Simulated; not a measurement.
# LiH2N — H-2 nuclear quadrupole resonance

Cell: a Materials Project structure (computed, not necessarily an observed phase), its atoms then relaxed with PBE in this cell.

```cif
data_LiH2N
_symmetry_space_group_name_H-M 'Fddd:1'
_symmetry_Int_Tables_number 70
_cell_length_a 6.8518
_cell_length_b 6.9089
_cell_length_c 10.7267
_cell_angle_alpha 90.000
_cell_angle_beta 90.000
_cell_angle_gamma 90.000
loop_
_atom_site_label
_atom_site_type_symbol
_atom_site_symmetry_multiplicity
_atom_site_Wyckoff_symbol
_atom_site_fract_x
_atom_site_fract_y
_atom_site_fract_z
Li Li 16 g 0.5000 0.5000 0.6179
H H 32 h 0.5957 0.8273 0.4575
N N 16 f 0.5000 0.7338 0.5000
```

One atom of each set is listed; the run and its k-mesh use a cell of 16 atoms with edges of 6.38, 6.36, 4.87 Å.

All values are calculated (DFT, r2SCAN, plane waves and PAW, scalar-relativistic, 500 eV cutoff, Γ-centred 6×6×6 k-points, Fermi–Dirac smearing 0.02 eV), not measured.

H-2: I = 1, Q = 2.858 mb (year-2017 value). Static lattice, zero field.

Problem. The simulated lines lie at 0.0115, 0.182, 0.194 MHz. What are |C_Q|, η and |V_zz| at H?

Solution. For I = 1 the lines are ν± = (3/4)|C_Q|(1 ± η/3) and ν₀ = |C_Q|η/2. Here |C_Q| = 0.250 MHz, η = 0.09 and |V_zz| = 3.62 × 10²¹ V/m². The calculation gives V_zz positive; the lines don't show the sign. The site has 1 N at 1.03 Å.

At H V_zz points along its bond to N (within 2°).

The largest force is 0.3 eV/Å, so the atoms aren't at the calculated equilibrium and relaxing them would move these values.

The run took 30 s of wall time (31 s of CPU time) and 0.82 GiB at its peak, on 1 thread of Arm Neoverse V2 (aarch64; 8 cores open to the job, memory cap 2.5 GiB, no GPU), a shared host with a load of 0.6 a core.
